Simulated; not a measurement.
ZrS2 (fluorite), relaxed with r2SCAN in a PAW code. The symmetry is Fm-3m (No. 225, cubic); conventional cell a = 6.257 Å, 20.41 Å³ an atom. Around Zr lie 8 S at 2.71 Å; around S lie 4 Zr at 2.71 Å.

The axes x, y and z are those of this cell:
```
CELL_PARAMETERS angstrom
0.00000 3.12836 3.12836
3.12836 0.00000 3.12836
3.12836 3.12836 0.00000
ATOMIC_POSITIONS crystal
Zr 0.00000 0.00000 0.00000
S 0.25000 0.25000 0.25000
S 0.75000 0.75000 0.75000
```

Unstrained: With HSE06 the valence top lies at X and the conduction bottom at Γ, 0.586 eV higher; the smallest vertical gap, at X, is 0.641 eV. Meshes: HSE06 6×6×6. Strains are changes of length per length, and xy shears are angles. After each strain the atoms were relaxed again with r2SCAN within the symmetry that the strain leaves, so tilts or polar shifts that break it weren't tested; points keep the names that they have in the unstrained zone. The cell comes from a prototype generator: it can be a known phase or a hypothetical one. Spin polarisation is off.

(1) Apply biaxial -3.5 % in x and y, z held. How far does the gap move, against the unstrained cell?

(2) Estimate what xy shear, engineering strain (angle) +1.59 % does to the gap.

## Answers

(1) HSE06: the gap goes from 0.586 to 0.033 eV (-0.553 eV); so small a gap is at the limit of these settings.

(2) HSE06: the gap goes from 0.586 to 0.584 eV (-0.002 eV).

The meshes of the hybrids are coarse, so their gaps aren't converged to the digits shown.

Run times: 3 timed runs behind this (HSE06 single point; inputs of 3 atoms) took 41 s to 3.1 min of wall time each, on 2 to 4 threads of Arm Neoverse N1 (where recorded). Launch command of the longest: `dft run input.yaml --threads 2 --pin off --max-ram 2211MiB --backend cpu --events-out ev --progress --plain --runs-dir out`. Some hosts were shared with other jobs. The program was a development build.
